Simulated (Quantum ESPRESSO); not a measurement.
# Grüneisen parameters and expansion of HfO2 (Fm-3m), part 2 of 8

Aim: how the vibrations of HfO2 shift with volume, and the expansion that follows.

Quantum ESPRESSO 7.5; DFT PBEsol, scalar-relativistic, plane waves, GBRV ultrasoft pseudopotentials.

So far. Step 2 (A first coarse run): The start is under -12 GPa at this level and looks like an insulator or semiconductor on this mesh.

### Step 3. Relaxation

The vibrations must be taken about the equilibrium of this functional, not about the starting cell, so the structure is relaxed.

The input, relax.in:

```
&control
   calculation = 'vc-relax'
   prefix = 'x'
   outdir = './tmp'
   pseudo_dir = './pseudo'
   tprnfor = .true.
   tstress = .true.
   forc_conv_thr = 2.0d-05
   etot_conv_thr = 1.0d-07
   nstep = 40
/
&system
   ibrav = 0
   nat = 3
   ntyp = 2
   ecutwfc = 45.0
   ecutrho = 270.0
   occupations = 'fixed'
   nbnd = 14
/
&electrons
   conv_thr = 1.0d-11
   mixing_beta = 0.7
   electron_maxstep = 100
/
&ions
/
&cell
   press_conv_thr = 0.1
/
ATOMIC_SPECIES
 Hf    178.4900  Hf.upf
 O      15.9990  O.upf
CELL_PARAMETERS angstrom
     0.000000000    2.557500000    2.557500000
     2.557500000    0.000000000    2.557500000
     2.557500000    2.557500000    0.000000000
ATOMIC_POSITIONS crystal
 Hf     0.000000000   0.000000000   0.000000000
 O      0.250000000   0.250000000   0.250000000
 O      0.750000000   0.750000000   0.750000000
K_POINTS automatic
 8 8 8 0 0 0
```

The run is started by

```sh
$ OMP_NUM_THREADS=1 mpirun -n 4 pw.x -nk 4 -in relax.in > relax.out
```

Output:

```text
[banner, memory and clock lines left out]
Program PWSCF v.7.5

     Message from routine setup:
     using ibrav=0 with symmetry is DISCOURAGED, use correct ibrav instead

     G-vector sticks info

     bravais-lattice index     =            0
     lattice parameter (alat)  =       6.8349  a.u.
     unit-cell volume          =     225.7738 (a.u.)^3
     number of atoms/cell      =            3
     number of atomic types    =            2
     number of electrons       =        24.00
     number of Kohn-Sham states=           14
     kinetic-energy cutoff     =      45.0000  Ry
     charge density cutoff     =     270.0000  Ry
     scf convergence threshold =      1.0E-11
     mixing beta               =       0.7000
     number of iterations used =            8  plain     mixing
     energy convergence thresh.=      1.0E-07
     force convergence thresh. =      2.0E-05
     press convergence thresh. =      1.0E-01
     Exchange-correlation= SLA  PW   PSX  PSC
                           (   1   4  10   8   0   0   0)
     nstep                     =           40

     celldm(1)=   6.834858  celldm(2)=   0.000000  celldm(3)=   0.000000
     celldm(4)=   0.000000  celldm(5)=   0.000000  celldm(6)=   0.000000

     crystal axes: (cart. coord. in units of alat)
               a(1) = (   0.000000   0.707107   0.707107 )
               a(2) = (   0.707107   0.000000   0.707107 )
               a(3) = (   0.707107   0.707107   0.000000 )

     reciprocal axes: (cart. coord. in units 2 pi/alat)
               b(1) = ( -0.707107  0.707107  0.707107 )
               b(2) = (  0.707107 -0.707107  0.707107 )
               b(3) = (  0.707107  0.707107 -0.707107 )

     PseudoPot. # 1 for Hf read from file:
     ./pseudo/Hf.upf
     Pseudo is Ultrasoft + core correction, Zval = 12.0
     Using radial grid of  921 points,  8 beta functions with:
                l(1) =   0
                l(2) =   0
                l(3) =   0
                l(4) =   1
                l(5) =   1
                l(6) =   2
                l(7) =   2
                l(8) =   3
     Q(r) pseudized with  6 coefficients,  rinner =    1.200   1.200   1.200
                                                       1.200   1.200   1.200
                                                       1.200

     PseudoPot. # 2 for O  read from file:
     ./pseudo/O.upf
     Pseudo is Ultrasoft + core correction, Zval =  6.0
     Using radial grid of  737 points,  5 beta functions with:
                l(1) =   0
                l(2) =   0
                l(3) =   1
                l(4) =   1
                l(5) =   2
     Q(r) pseudized with  8 coefficients,  rinner =    0.900   0.900   0.900
                                                       0.900   0.900

     atomic species   valence    mass     pseudopotential
     Hf               12.00   178.49000     Hf( 1.00)
     O                 6.00    15.99900     O ( 1.00)

     48 Sym. Ops., with inversion, found

   Cartesian axes

     site n.     atom                  positions (alat units)
         1        Hf     tau(   1) = (   0.0000000   0.0000000   0.0000000  )
         2        O      tau(   2) = (   0.3535534   0.3535534   0.3535534  )
         3        O      tau(   3) = (   1.0606602   1.0606602   1.0606602  )

     number of k points=    29
                       cart. coord. in units 2pi/alat
        k(    1) = (   0.0000000   0.0000000   0.0000000), wk =   0.0039062
        k(    2) = (   0.0883883   0.0883883  -0.0883883), wk =   0.0312500
        k(    3) = (   0.1767767   0.1767767  -0.1767767), wk =   0.0312500
        k(    4) = (   0.2651650   0.2651650  -0.2651650), wk =   0.0312500
        k(    5) = (  -0.3535534  -0.3535534   0.3535534), wk =   0.0156250
        k(    6) = (   0.1767767   0.0000000   0.0000000), wk =   0.0234375
        k(    7) = (   0.2651650   0.0883883  -0.0883883), wk =   0.0937500
        k(    8) = (   0.3535534   0.1767767  -0.1767767), wk =   0.0937500
        k(    9) = (  -0.2651650  -0.4419417   0.4419417), wk =   0.0937500
        k(   10) = (  -0.1767767  -0.3535534   0.3535534), wk =   0.0937500
        k(   11) = (  -0.0883883  -0.2651650   0.2651650), wk =   0.0937500
        k(   12) = (   0.0000000  -0.1767767   0.1767767), wk =   0.0468750
        k(   13) = (   0.3535534   0.0000000   0.0000000), wk =   0.0234375
        k(   14) = (   0.4419417   0.0883883  -0.0883883), wk =   0.0937500
        k(   15) = (  -0.1767767  -0.5303301   0.5303301), wk =   0.0937500
        k(   16) = (  -0.0883883  -0.4419417   0.4419417), wk =   0.0937500
[...]
Dense  grid:    16865 G-vectors     FFT dimensions: (  36,  36,  36)

     Smooth grid:     9257 G-vectors     FFT dimensions: (  30,  30,  30)

     Initial potential from superposition of free atoms

     starting charge      22.0000, renormalised to      24.0000

     negative rho (up, down):  1.184E-01 0.000E+00
     Starting wfcs are   21 randomized atomic wfcs

     per-process dynamical memory:    35.3 Mb

     Self-consistent Calculation

     iteration #  1     ecut=    45.00 Ry     beta= 0.70
     Davidson diagonalization with overlap
     ethr =  1.00E-02,  avg # of iterations =  2.0

     negative rho (up, down):  1.116E-01 0.000E+00

     total energy              =    -223.16409702 Ry
     estimated scf accuracy    <       1.07204662 Ry

     iteration #  2     ecut=    45.00 Ry     beta= 0.70
     Davidson diagonalization with overlap
     ethr =  4.47E-03,  avg # of iterations =  3.0

     negative rho (up, down):  1.140E-01 0.000E+00

     total energy              =    -223.32624546 Ry
     estimated scf accuracy    <       0.54615334 Ry

     iteration #  3     ecut=    45.00 Ry     beta= 0.70
     Davidson diagonalization with overlap
     ethr =  2.28E-03,  avg # of iterations =  2.4

     negative rho (up, down):  1.158E-01 0.000E+00

     total energy              =    -223.47313544 Ry
     estimated scf accuracy    <       0.02366628 Ry

     iteration #  4     ecut=    45.00 Ry     beta= 0.70
     Davidson diagonalization with overlap
     ethr =  9.86E-05,  avg # of iterations =  3.0

     negative rho (up, down):  1.170E-01 0.000E+00

     total energy              =    -223.47567740 Ry
     estimated scf accuracy    <       0.00324231 Ry

     iteration #  5     ecut=    45.00 Ry     beta= 0.70
     Davidson diagonalization with overlap
     ethr =  1.35E-05,  avg # of iterations =  3.4

     negative rho (up, down):  1.170E-01 0.000E+00

     total energy              =    -223.47675962 Ry
     estimated scf accuracy    <       0.00052611 Ry

[...]
atomic species   valence    mass     pseudopotential
     Hf               12.00   178.49000     Hf( 1.00)
     O                 6.00    15.99900     O ( 1.00)

     48 Sym. Ops., with inversion, found

   Cartesian axes

     site n.     atom                  positions (alat units)
         1        Hf     tau(   1) = (   0.0000000  -0.0000000   0.0000000  )
         2        O      tau(   2) = (   0.3476061   0.3476061   0.3476061  )
         3        O      tau(   3) = (   1.0428182   1.0428182   1.0428182  )

     number of k points=    29
                       cart. coord. in units 2pi/alat
[...]
k(   22) = (   0.3596025   0.1798012  -0.0000000), wk =   0.0937500
        k(   23) = (  -0.2697019  -0.4495031   0.6293043), wk =   0.1875000
        k(   24) = (  -0.1798012  -0.3596025   0.5394037), wk =   0.0937500
        k(   25) = (  -0.1798012  -0.5394037   0.7192050), wk =   0.0937500
        k(   26) = (  -0.0899006  -0.4495031   0.6293043), wk =   0.1875000
        k(   27) = (   0.0000000  -0.3596025   0.5394037), wk =   0.0937500
        k(   28) = (  -0.7192050   0.1798012  -0.0000000), wk =   0.0468750
        k(   29) = (  -0.7192050   0.3596025   0.0000000), wk =   0.0234375

     Dense  grid:    16145 G-vectors     FFT dimensions: (  36,  36,  36)

     Smooth grid:     8801 G-vectors     FFT dimensions: (  30,  30,  30)

     Initial potential from superposition of free atoms

     starting charge      22.0000, renormalised to      24.0000

[...]
Starting wfcs are   21 randomized atomic wfcs

     per-process dynamical memory:    57.5 Mb

     Self-consistent Calculation

[...]
total energy              =    -223.48150593 Ry
[...]
iteration # 13     ecut=    45.00 Ry     beta= 0.70
     Davidson diagonalization with overlap
     ethr =  2.80E-11,  avg # of iterations =  2.6

[...]
total energy              =    -223.48150593 Ry
     estimated scf accuracy    <          1.9E-11 Ry

     iteration # 14     ecut=    45.00 Ry     beta= 0.70
     Davidson diagonalization with overlap
     ethr =  1.00E-13,  avg # of iterations =  5.7

[...]
total energy              =    -223.48150593 Ry
     estimated scf accuracy    <          2.0E-09 Ry

     iteration # 15     ecut=    45.00 Ry     beta= 0.70
     Davidson diagonalization with overlap
     ethr =  1.00E-13,  avg # of iterations =  5.0

     negative rho (up, down):  1.170E-01 0.000E+00

     total energy              =    -223.48150593 Ry
     estimated scf accuracy    <          8.3E-11 Ry

     iteration # 16     ecut=    45.00 Ry     beta= 0.70
     Davidson diagonalization with overlap
     ethr =  1.00E-13,  avg # of iterations =  2.0

     negative rho (up, down):  1.170E-01 0.000E+00

     total energy              =    -223.48150593 Ry
     estimated scf accuracy    <          3.7E-11 Ry

     iteration # 17     ecut=    45.00 Ry     beta= 0.70
     Davidson diagonalization with overlap
     ethr =  1.00E-13,  avg # of iterations =  1.0

     negative rho (up, down):  1.170E-01 0.000E+00

     total energy              =    -223.48150593 Ry
     estimated scf accuracy    <          2.2E-11 Ry

     iteration # 18     ecut=    45.00 Ry     beta= 0.70
     Davidson diagonalization with overlap
     ethr =  1.00E-13,  avg # of iterations =  3.0

     negative rho (up, down):  1.170E-01 0.000E+00

     total energy              =    -223.48150593 Ry
     estimated scf accuracy    <          7.2E-12 Ry

     iteration # 19     ecut=    45.00 Ry     beta= 0.70
     Davidson diagonalization with overlap
     ethr =  1.00E-13,  avg # of iterations =  1.0

     negative rho (up, down):  1.170E-01 0.000E+00

     total energy              =    -223.48150593 Ry
     estimated scf accuracy    <          4.7E-12 Ry

     iteration # 20     ecut=    45.00 Ry     beta= 0.70
     Davidson diagonalization with overlap
     ethr =  1.00E-13,  avg # of iterations =  1.0

     negative rho (up, down):  1.170E-01 0.000E+00

     End of self-consistent calculation

          k = 0.0000 0.0000 0.0000 (  1067 PWs)   bands (ev):

[...]
k = 0.2697 0.2697-0.2697 (  1101 PWs)   bands (ev):

[...]
k = 0.1798 0.0000-0.0000 (  1082 PWs)   bands (ev):

[...]
k = 0.2697 0.0899-0.0899 (  1097 PWs)   bands (ev):

[...]
k = 0.3596 0.1798-0.1798 (  1094 PWs)   bands (ev):

[...]
k = 0.3596 0.0000-0.0000 (  1094 PWs)   bands (ev):

[...]
k = 0.4495 0.0899-0.0899 (  1087 PWs)   bands (ev):

[...]
k =-0.0000-0.3596 0.3596 (  1097 PWs)   bands (ev):

[...]
k = 0.5394 0.0000-0.0000 (  1090 PWs)   bands (ev):

[...]
k =-0.0899-0.6293 0.6293 (  1098 PWs)   bands (ev):

[...]
k =-0.0000-0.5394 0.5394 (  1101 PWs)   bands (ev):

[...]
k =-0.7192-0.0000 0.0000 (  1106 PWs)   bands (ev):

[...]
k = 0.3596 0.1798-0.0000 (  1090 PWs)   bands (ev):

   -48.1536 -17.0126 -16.8087 -16.7518  -4.8656  -3.6843   7.7185   8.1862
[...]
k =-0.2697-0.4495 0.6293 (  1090 PWs)   bands (ev):

   -48.1489 -17.0967 -16.8730 -16.7750  -4.4664  -3.8277   7.7063   8.2776
[...]
k =-0.1798-0.3596 0.5394 (  1108 PWs)   bands (ev):

   -48.1469 -17.1297 -16.8988 -16.7866  -4.3942  -3.7742   7.7014   8.0969
[...]
k =-0.1798-0.5394 0.7192 (  1084 PWs)   bands (ev):

   -48.1470 -17.1286 -16.8723 -16.8127  -4.1355  -4.0359   6.9972   8.3135
     8.9269  11.0030  11.5632  11.6806  17.1400  17.9312

          k =-0.0899-0.4495 0.6293 (  1097 PWs)   bands (ev):

   -48.1450 -17.1043 -16.9606 -16.8214  -4.1201  -3.9069   7.0039   8.0410
     9.4675  10.4401  11.3943  12.1944  17.3136  18.0390

          k = 0.0000-0.3596 0.5394 (  1100 PWs)   bands (ev):

   -48.1458 -17.0568 -16.9989 -16.8031  -4.1516  -3.9330   7.4732   7.8084
     9.6267   9.9447  11.5062  11.9483  17.3052  18.0269

          k =-0.7192 0.1798-0.0000 (  1094 PWs)   bands (ev):

   -48.1442 -17.1716 -16.8984 -16.8409  -4.1702  -3.7999   6.3622   8.5602
     9.4201  10.8099  11.2032  12.6164  16.9443  18.2550

          k =-0.7192 0.3596 0.0000 (  1084 PWs)   bands (ev):

   -48.1442 -17.0373 -17.0373 -16.8423  -3.9812  -3.9812   7.2418   7.4662
    10.0810  10.0810  11.2819  12.5024  17.5813  17.9598

     highest occupied, lowest unoccupied level (ev):    12.7205   16.4941

!    total energy              =    -223.48150593 Ry
     estimated scf accuracy    <          8.6E-14 Ry

     The total energy is the sum of the following terms:
     one-electron contribution =     -23.83035271 Ry
     hartree contribution      =      27.06317211 Ry
     xc contribution           =     -89.94695078 Ry
     ewald contribution        =    -136.76737456 Ry

     convergence has been achieved in  20 iterations

     negative rho (up, down):  1.170E-01 0.000E+00

     Forces acting on atoms (cartesian axes, Ry/au):

     atom    1 type  1   force =     0.00000000   -0.00000000   -0.00000000
     atom    2 type  2   force =     0.00000000   -0.00000000    0.00000000
     atom    3 type  2   force =    -0.00000000    0.00000000   -0.00000000

     Total force =     0.000000     Total SCF correction =     0.000000

     Computing stress (Cartesian axis) and pressure

     negative rho (up, down):  1.170E-01 0.000E+00
          total   stress  (Ry/bohr**3)                   (kbar)     P=        0.27
   0.00000183  -0.00000000  -0.00000000            0.27       -0.00       -0.00
  -0.00000000   0.00000183  -0.00000000           -0.00        0.27       -0.00
  -0.00000000  -0.00000000   0.00000183           -0.00       -0.00        0.27

     XML data file, charge density, pseudopotentials, collected wavefunctions
```

Wall time 29 s (4 MPI ranks of Arm Neoverse V1, shared host).

Relaxation path:

| step | energy less that of the first step (eV) | largest force (eV/Å) | volume (Å³) |
| --- | --- | --- | --- |
| 1 | 0.0000 | 0.0000 | 33.46 |
| 2 | -0.0625 | 0.0000 | 31.39 |
| 3 | -0.0669 | 0.0000 | 31.83 |
| 4 | -0.0669 | 0.0000 | 31.80 |
| 5 | -0.0669 | 0.0000 | 31.80 |
| 6 | -0.0634 | 0.0000 | 31.80 |

| conventional cell, symmetrised | before | after | change |
| --- | --- | --- | --- |
| a (Å) | 5.115 | 5.029 | -1.7 % |
| b (Å) | 5.115 | 5.029 | -1.7 % |
| c (Å) | 5.115 | 5.029 | -1.7 % |
| volume (Å³/atom) | 11.15 | 10.60 | -5.0 % |

The relaxed structure:

```cif
data_structure
_symmetry_space_group_name_H-M 'P 1'
_symmetry_Int_Tables_number 1
_cell_length_a 3.5560
_cell_length_b 3.5560
_cell_length_c 3.5560
_cell_angle_alpha 60.000
_cell_angle_beta 60.000
_cell_angle_gamma 60.000
_cell_volume 31.80
loop_
_atom_site_label
_atom_site_type_symbol
_atom_site_fract_x
_atom_site_fract_y
_atom_site_fract_z
_atom_site_occupancy
Hf1 Hf 0.00000 0.00000 0.00000 1
O2 O 0.25000 0.25000 0.25000 1
O3 O 0.75000 0.75000 0.75000 1
```

This step gave:

| Quantity | Value |
| --- | --- |
| volume per atom | 10.60 Å³ |
| pressure | 0.02700 GPa |
| gap on the k-mesh | 3.774 eV |

After the last step pw.x solved the final cell once more on a basis chosen for it, which moves the energy without moving the atoms.

[end of part 2 of 8]

[Logs are printed without paths, hosts, clocks, repeated set-up lines and the standing remarks that a program may print on its own settings, such as how far it seeks lower states.]

[Hosts, paths, dates, database ids (printed as entryN), source tags and the programs' standing remarks are cut or masked in the printed files.]

[A step with changed settings may run another functional than the one named; its input shows which.]

[Of the runs on displaced cells, only some may be shown.]
